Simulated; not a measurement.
## Field gradients at the nuclei in BaTiO3 at a changed volume

The cell is a structure deposited in the COD, relaxed with PBE at fixed cell and then changed (volume scaled by 0.98, ions relaxed).

```
Ba Ti O
1.0
     2.80869    1.62160    2.30218
    -2.80869    1.62160    2.30218
     0.00000   -3.24319    2.30218
Ba Ti O
1 1 3
Direct
  0.99936 0.99936 0.99936
  0.48934 0.48934 0.48934
  0.50934 0.50934 0.01392
  0.01392 0.50934 0.50934
  0.50934 0.01392 0.50934
```

Atom numbers follow the list; atoms alike are taken as one site, whose name carries the number of the first.

The numbers come from a DFT calculation (PBE, plane waves and PAW, scalar-relativistic, 420 eV cutoff, Γ-centred 8×8×8 k-points, Fermi–Dirac smearing 0.02 eV).

C_Q = eQV_zz/h, which is 24.18 MHz for Q = 1 b and V_zz = 10²¹ V/m²; η = (V_xx − V_yy)/V_zz.

¹³⁷Ba: I = 3/2, Q = 236.0 mb; 49Ti: I = 7/2, Q = 247.0 mb; O-17: I = 5/2, Q = -25.58 mb. Nuclear quadrupole moments: year-2017 set (Pyykkö).

Q: What field gradients does the calculation give at each kind of site?

A: 

```
site  atoms (order as listed)                                                first shell  V_zz (10²¹ V/m²)     η  C_Q (MHz)
  Ba                        1                                        12 O at 2.76–2.87 Å              0.31  0.00       1.76
  Ti                        2                                         6 O at 1.89–2.09 Å              0.71  0.00       4.26
   O                  3, 4, 5  2 Ti at 1.89–2.09 Å, angle 174°; also 4 Ba at 2.76–2.87 Å              2.17  0.00      -1.34
```

An axis of threefold or higher order runs through Ba and Ti, so V_zz lies along it and η is zero. At O V_zz points along the line of its two bonds (within 3°).

Without spin–orbit coupling (the program notes it for Ba) the gradients can shift by some per cent, and by up to a factor of two, as the program warns. At this changed cell the PBE pressure is 7 GPa.

The run behind this (5 atoms in its input) needed 37 s of wall time on one thread of Intel Xeon Platinum 8488C (Sapphire Rapids), with a peak memory of 0.56 GiB. The command was `dft run input.yaml --threads 1 --pin off --max-ram 3072MiB --backend cpu --events-out ev --progress --plain --runs-dir out`. The host was shared, and the program was a development build.
